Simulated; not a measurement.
Runs of the program on CuO. It takes space group P6_3/mmc (No. 194, hexagonal). The conventional cell has a = 3.180 Å, b = 3.180 Å, c = 4.431 Å, α = 90.00°, β = 90.00°, γ = 120.00°. Cu (site symmetry -3m) is surrounded by 6 O at 2.14 Å and 2 Cu at 2.22 Å. O (site symmetry -6m2) is surrounded by 6 Cu at 2.14 Å. Measurements of this composition are mostly on another form, of space group No. 15.

| task | level | cell | k mesh | cutoff (eV) | pressure (GPa) | relaxed volume (Å³/atom) |
| --- | --- | --- | --- | --- | --- | --- |
| relaxation of cell and atoms | PBE | relaxed | 8 × 8 × 5 | - | 0.0 | 9.69 |
| relaxation of cell and atoms | LDA | relaxed | 8 × 8 × 5 | - | 0.0 | (a) |
| band structure | r2SCAN | as given | 10 × 10 × 6 | 381 | -2.0 | - |
| relaxation of cell and atoms | PBEsol | relaxed | 8 × 8 × 5 | - | 0.0 | 9.22 |

Alike in all rows: potentials or basis all-electron LAPW, scalar-relativistic; no spin polarisation; smearing fermi-dirac 0.05 eV; basis error allowed 0.002 eV/atom.

Problem. Estimate the missing entries.

Solution. (a) 8.89.

Caveats: the run has no spin polarisation; the k mesh is thin for a metal, which can move the energy by tens of meV per atom (some runs).

The runs don't all hold the same shells in valence.

Wall time of the runs with 4 atoms in the input: r2SCAN band structure, 28 s; LDA cell relaxation, 53 s; PBE cell relaxation, 55 s; PBEsol cell relaxation, 56 s. They ran on 2 threads of Arm Neoverse V1. The times give a sense of scale, and aren't a controlled comparison. The hosts were shared, so the times are rough. The program was a development build.
